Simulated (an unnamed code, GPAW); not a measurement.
# ScCuO$_{2}$ with GLLB-SC from a Python script

These are simulated results from GPAW 26.7.0, not measurements. The cell was built from a prototype and was relaxed with r2SCAN in plane waves (unnamed code). It may be hypothetical. All runs are without spin polarisation.

Space group R-3m (No. 166), trigonal; a = 3.177 Å, c = 14.775 Å in the conventional setting, 10.76 Å³ an atom. Cu has 6 O at 2.30 Å; Sc has 6 O at 2.13 Å; O has 3 Sc at 2.13 Å and 3 Cu at 2.30 Å.

GLLB-SC is a model potential. Its fundamental gap is the Kohn-Sham gap plus a derivative discontinuity, which the script evaluates at the band edges among the listed k points. Its total energy isn't variational and serves nothing here.

The script, run.py:

```python
import json
from ase import Atoms
from gpaw import GPAW, PW, FermiDirac

atoms = Atoms(['Cu', 'Sc', 'O', 'O'],
              cell=[[1.58846144, 0.91709864, 4.92487503], [-1.58846144, 0.91709864, 4.92487503], [0.0, -1.83419728, 4.92487503]],
              scaled_positions=[[1.0, 0.0, 0.0], [0.5, 0.5, 0.5], [0.239392264, 0.239392264, 0.239392264], [0.760607736, 0.760607736, 0.760607736]],
              pbc=True)
calc = GPAW(mode=PW(400), xc='GLLBSC', kpts={'size': (6, 6, 6), 'gamma': True},
            occupations=FermiDirac(0.02), maxiter=100, legacy_gpaw=True, txt='gpaw.txt')
atoms.calc = calc
res = {'energy': atoms.get_potential_energy(force_consistent=True)}
res['electrons'] = calc.get_number_of_electrons()
res['k'] = calc.get_ibz_k_points().tolist()
res['levels'] = [calc.get_eigenvalues(kpt=i).tolist() for i in range(len(res['k']))]
points = [[0.0, 0.0, 0.0], [0.5, 0.5, 0.5], [0.810215, 0.189785, 0.5], [0.5, -0.189785, 0.189785], [0.5, 0.0, 0.0], [0.344892, -0.344892, 0.0], [0.655108, 0.0, 0.344892], [0.5, 0.0, 0.5], [-0.052083, 0.255208, 0.255208]]
bands = calc.fixed_density(kpts=points, symmetry='off', nbands=round(res['electrons']) // 2 + 6, convergence={'bands': -2}, txt='bands.txt')
res['points'] = [bands.get_eigenvalues(kpt=i).tolist() for i in range(len(points))]
homo, lumo = bands.get_homo_lumo()
potential = calc.hamiltonian.xc.response.calculate_discontinuity_potential(homo, lumo)
res['discontinuity'] = bands.hamiltonian.xc.response.calculate_discontinuity(potential)
json.dump(res, open('results.json', 'w'))
print('free energy (eV):', round(res['energy'], 5))
```

Command: `python run.py`.

The log gpaw.txt, trimmed of paths, versions and times, then the last line on the terminal. An iter line gives the energy in eV and the logarithms of the changes of orbitals (plane waves alone) and density (c: converged):

```
___ ___ ___ _ _ _
 |   |   |_  | | | |

 | | | | | . | | | |

 |__ |  _|___|_____|  26.7.0
 |___|_|

Input parameters:
  kpts: {gamma: True,
         size: (6, 6, 6)}
  maxiter: 100
  mode: {ecut: 400.0,
         name: pw}
  occupations: {fixmagmom: False,
                name: fermi-dirac,
                width: 0.02}
  xc: GLLBSC

System changes: positions, numbers, cell, pbc, initial_charges, initial_magmoms

Initialize ...

species:
  Cu:
    name:    Copper
    Z:       29.0
    valence: 11
    core:    18
    charge:  0.0  # [|e|]
    compensation charges:
      type: gauss
      rc: 0.33  # [Å]
      lmax: 2
    cutoffs:
      filter: 2.06  # [Å]
      core: 2.38  # [Å]
    projectors
    | kind |    occ | energy [eV] | rcut [Å] |

    |------|--------|-------------|----------|

    |   4s |  1.000 |      -7.104 |    1.164 |

    |   4p |  0.000 |      -2.358 |    1.164 |

    |   3d | 10.000 |      -8.481 |    1.058 |

    |    s |        |      20.107 |    1.164 |

    |    p |        |      24.854 |    1.164 |

    |    d |        |      18.730 |    1.058 |

    Using partial waves for Cu as LCAO basis

  Sc:
    name:    Scandium
    Z:       21.0
    valence: 11
    core:    10
    charge:  0.0  # [|e|]
    compensation charges:
      type: gauss
      rc: 0.39  # [Å]
      lmax: 2
    cutoffs:
      filter: 2.14  # [Å]
      core: 1.08  # [Å]
    projectors
    | kind |    occ | energy [eV] | rcut [Å] |

    |------|--------|-------------|----------|

    |   3s |  2.000 |     -54.858 |    1.228 |

    |   4s |  2.000 |      -4.255 |    1.228 |

    |   3p |  6.000 |     -33.283 |    1.281 |

    |   4p |  0.000 |      -1.404 |    1.281 |

    |   3d |  1.000 |      -2.628 |    1.196 |

    |    d |        |      24.584 |    1.196 |

    Using partial waves for Sc as LCAO basis

  O:
    name:    Oxygen
    Z:       8.0
    valence: 6
    core:    2
    charge:  0.0  # [|e|]
    compensation charges:
      type: gauss
      rc: 0.21  # [Å]
      lmax: 2
    cutoffs:
      filter: 1.17  # [Å]
      core: 0.83  # [Å]
    projectors
    | kind |    occ | energy [eV] | rcut [Å] |

    |------|--------|-------------|----------|

    |   2s |  2.000 |     -28.986 |    0.688 |

    |   2p |  4.000 |     -13.358 |    0.598 |

    |    s |        |      -1.774 |    0.688 |

    |    p |        |      13.853 |    0.598 |

    |    d |        |       0.000 |    0.619 |

    Using partial waves for O as LCAO basis

Reference energy: -69814.893034  # eV

Spin-paired calculation

Convergence criteria:
 Maximum [total energy] change in last 3 cyles: 0.0005 eV / valence electron
 Maximum integral of absolute [dens]ity change: 0.0001 electrons / valence electron
 Maximum integral of absolute [eigenst]ate change: 4e-08 eV^2 / valence electron
 Maximum number of scf [iter]ations: 100
 (Square brackets indicate name in SCF output, whereas a 'c' in
 the SCF output indicates the quantity has converged.)

Symmetries present (total): 12

  ( 1  0  0)  ( 1  0  0)  ( 0  1  0)  ( 0  1  0)  ( 0  0  1)  ( 0  0  1)
  ( 0  1  0)  ( 0  0  1)  ( 1  0  0)  ( 0  0  1)  ( 1  0  0)  ( 0  1  0)
  ( 0  0  1)  ( 0  1  0)  ( 0  0  1)  ( 1  0  0)  ( 0  1  0)  ( 1  0  0)
[... 1 lines left out ...]
  ( 0  0 -1)  ( 0  0 -1)  ( 0 -1  0)  ( 0 -1  0)  (-1  0  0)  (-1  0  0)
  ( 0 -1  0)  (-1  0  0)  ( 0  0 -1)  (-1  0  0)  ( 0  0 -1)  ( 0 -1  0)
  (-1  0  0)  ( 0 -1  0)  (-1  0  0)  ( 0  0 -1)  ( 0 -1  0)  ( 0  0 -1)

216 k-points: 6 x 6 x 6 Monkhorst-Pack grid + [1/12,1/12,1/12]
32 k-points in the irreducible part of the Brillouin zone
       k-points in crystal coordinates                weights
   0:     0.00000000    0.00000000    0.00000000          1/216
   1:     0.16666667    0.00000000   -0.16666667          6/216
   2:     0.16666667    0.00000000    0.00000000          6/216
   3:     0.16666667    0.16666667   -0.16666667          6/216
   4:     0.16666667    0.16666667    0.00000000          6/216
   5:     0.16666667    0.16666667    0.16666667          2/216
   6:     0.33333333   -0.16666667   -0.16666667          6/216
   7:     0.33333333    0.00000000   -0.33333333          6/216
   8:     0.33333333    0.00000000   -0.16666667         12/216
   9:     0.33333333    0.00000000    0.00000000          6/216
          ...
  31:     0.50000000    0.50000000    0.50000000          1/216

Wave functions: Plane wave expansion
  Cutoff energy: 400.000 eV
  Number of coefficients (min, max): 766, 795
  Pulay-stress correction: 0.000000 eV/Ang^3 (de/decut=0.000000)
  Using FFTW library
  ScaLapack parameters: grid=1x1, blocksize=None
  Wavefunction extrapolation:
    Improved wavefunction reuse through dual PAW basis

Occupation numbers: Fermi-Dirac:
  width: 0.0200  # eV

Eigensolver
   Davidson(niter=2)

Densities:
  Coarse grid: 25*25*25 grid
  Fine grid: 50*50*50 grid
  Total Charge: 0.000000

Density mixing:
  Method: separate
  Backend: msr1
  Linear mixing parameter: 0.05
  old densities: 10
  Width of damping distribution: 1.1
  Damping of long wavelength oscillations: 20

Hamiltonian:
  XC and Coulomb potentials evaluated on a 50*50*50 grid
  Using the GLLBSC Exchange-Correlation functional
  External potential:
    NoExternalPotential

XC parameters: GLLBSC functional being used consists of
  -----------------------------------------------------------------------
  | Weight | Module     | Description                                   |

  -----------------------------------------------------------------------
  |  1.000 | SCREENING  | GGA_X_PBE_SOL with 2 nearest neighbor stencil |

  |  1.000 | RESPONSE   | eps=0.0500 eV                                 |

  |  1.000 | XC         | GGA_C_PBE_SOL with 2 nearest neighbor stencil |

  -----------------------------------------------------------------------

Total number of cores used: 1

Number of atoms: 4
Number of atomic orbitals: 30
Number of bands in calculation: 25
Number of valence electrons: 34
Bands to converge: occupied

... initialized

Initializing position-dependent things.

Density initialized from atomic densities
Creating initial wave functions:
  25 bands from LCAO basis set
Positions:
   0 Cu     1.588461    0.917099    4.924875    ( 0.0000,  0.0000,  0.0000)
   1 Sc     0.000000    0.000000    7.387313    ( 0.0000,  0.0000,  0.0000)
   2 O     -0.000000    0.000000    3.536931    ( 0.0000,  0.0000,  0.0000)
   3 O     -0.000000   -0.000000   11.237694    ( 0.0000,  0.0000,  0.0000)

Unit cell:
           periodic     x           y           z      points  spacing
  1. axis:    yes    1.588461    0.917099    4.924875    25     0.1082
  2. axis:    yes   -1.588461    0.917099    4.924875    25     0.1082
  3. axis:    yes    0.000000   -1.834197    4.924875    25     0.1082

  Lengths:   5.255347   5.255347   5.255347
  Angles:   35.186337  35.186337  35.186337

Effective grid spacing dv^(1/3) = 0.1402

iter:   1   -33.764865
iter:   2   -28.522540   -0.40  -1.02
iter:   3   -26.578183   -0.91  -1.09
iter:   4   -23.868610   -0.72  -1.27
iter:   5   -26.235733   -0.89  -1.65
iter:   6   -24.478475   -1.78  -1.57
iter:   7   -23.659164   -1.51  -1.82
iter:   8   -23.785497   -2.14  -2.28
iter:   9   -23.807815   -2.75  -2.44
iter:  10   -23.834905   -3.12  -2.94
iter:  11   -23.817316   -3.97  -3.18
iter:  12   -23.803003   -4.65  -3.56
iter:  13   -23.801667c  -5.19  -3.54
iter:  14   -23.803870c  -5.35  -3.87
iter:  15   -23.804049c  -6.08  -4.19c
iter:  16   -23.804199c  -6.88  -5.14c
iter:  17   -23.804395c  -7.16  -5.09c
iter:  18   -23.804264c  -7.99c -5.01c

Converged after 18 iterations.

Energy contributions relative to reference atoms: (reference = -69814.893034)

Kinetic:        +32.520334
Potential:      -28.123723
External:        +0.000000
XC:             -28.108963
Entropy (-ST):   -0.000000
Local:           -0.091912
SIC:             +0.000000
--------------------------
Free energy:    -23.804264
Extrapolated:   -23.804264

GLLBSC response reference energy: 5.12738 eV (from HOMO)

Showing only first 2 kpts
 Kpt  Band  Eigenvalues  Occupancy
  0    15      4.41499    2.00000
  0    16      4.41505    2.00000
  0    17      6.95610    0.00000
  0    18      9.64967    0.00000

  1    15      4.63028    2.00000
  1    16      5.10236    2.00000
  1    17      8.89053    0.00000
  1    18      9.37996    0.00000

Fermi level: 6.33746

Gap: 1.829 eV
Transition (v -> c):
  (s=0, k=16, n=16, [0.33, 0.33, 0.00]) -> (s=0, k=0, n=17, [0.00, 0.00, 0.00])
Direct/indirect transitions are different
Direct gap: 2.541 eV
Transition at: (s=0, k=0, n=16, [0.00, 0.00, 0.00])

free energy (eV): -23.80426
```

The gap in the log is over the mesh alone; results.json adds the listed points. GLLB-SC gives a gap of 2.67 eV (1.814 eV Kohn-Sham over the listed points plus 0.855 eV discontinuity). On the same cell, plane-wave PBE (unnamed code, 10×10×10 k points and the special points) gives a gap of 0.92 eV and r2SCAN a gap of 1.36 eV; on shared hosts these took about 8.7 and 19 core-seconds on the 4-atom cell. Semilocal gaps usually lie below measured ones.
